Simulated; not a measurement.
Computed with DFT PBE, scalar-relativistic, plane waves, PAW. All cells share a 420 eV cutoff and Γ-centred k meshes spaced at most about 0.3 Å⁻¹ (2π included). No spin polarisation.

These are static total energies at zero pressure.

Two relaxed structures of WCl4F2:

1.

```cif
data_structure
_symmetry_space_group_name_H-M 'Imm2'
_symmetry_Int_Tables_number 44
_cell_length_a 7.4835
_cell_length_b 10.4818
_cell_length_c 6.5607
_cell_angle_alpha 90.000
_cell_angle_beta 90.000
_cell_angle_gamma 90.000
_cell_volume 514.62
loop_
_atom_site_label
_atom_site_type_symbol
_atom_site_symmetry_multiplicity
_atom_site_Wyckoff_symbol
_atom_site_fract_x
_atom_site_fract_y
_atom_site_fract_z
_atom_site_occupancy
W1 W 2 a 0.00000 0.00000 0.00919 1
Cl1 Cl 4 c 0.22131 0.00000 0.24888 1
Cl2 Cl 4 d 0.50000 0.28093 0.49561 1
F1 F 4 c 0.17289 0.00000 0.80191 1
```

2.

```cif
data_structure
_symmetry_space_group_name_H-M 'I4/mmm'
_symmetry_Int_Tables_number 139
_cell_length_a 7.4196
_cell_length_b 7.4196
_cell_length_c 8.2402
_cell_angle_alpha 90.000
_cell_angle_beta 90.000
_cell_angle_gamma 90.000
_cell_volume 453.62
loop_
_atom_site_label
_atom_site_type_symbol
_atom_site_symmetry_multiplicity
_atom_site_Wyckoff_symbol
_atom_site_fract_x
_atom_site_fract_y
_atom_site_fract_z
_atom_site_occupancy
W1 W 2 a 0.00000 0.00000 0.00000 1
Cl1 Cl 8 h 0.71905 0.28095 0.50000 1
F1 F 4 e 0.00000 0.00000 0.77340 1
```

Task: Which is lower in energy, and by how much?

Result: Cell 2 is lower, by 8 meV/atom. Cell 1 has space group Imm2 (No. 44), 36.8 Å³/atom and a gap of 2.22 eV on its mesh; cell 2 has space group I4/mmm (No. 139), 32.4 Å³/atom and a gap of 1.70 eV. In cell 1, around W lie 2 F at 1.88 Å and 4 Cl at 2.28–2.30 Å; Cl on its first site is surrounded by 1 W at 2.28 Å; around F lies 1 W at 1.88 Å; 1 more site not described. In cell 2, W is surrounded by 2 F at 1.87 Å and 4 Cl at 2.30 Å; around Cl lies 1 W at 2.30 Å; around F lies 1 W at 1.87 Å. Both come from invented guesses.

Weakly bound directions are ill-defined at this level, which has no dispersion term (Imm2, I4/mmm), and this can change margins and order among such cells. These runs have no spin–orbit coupling, which can matter for W. Kohn–Sham gaps at this level usually fall short of measured ones. Cells relaxed within their symmetry can be saddle points.
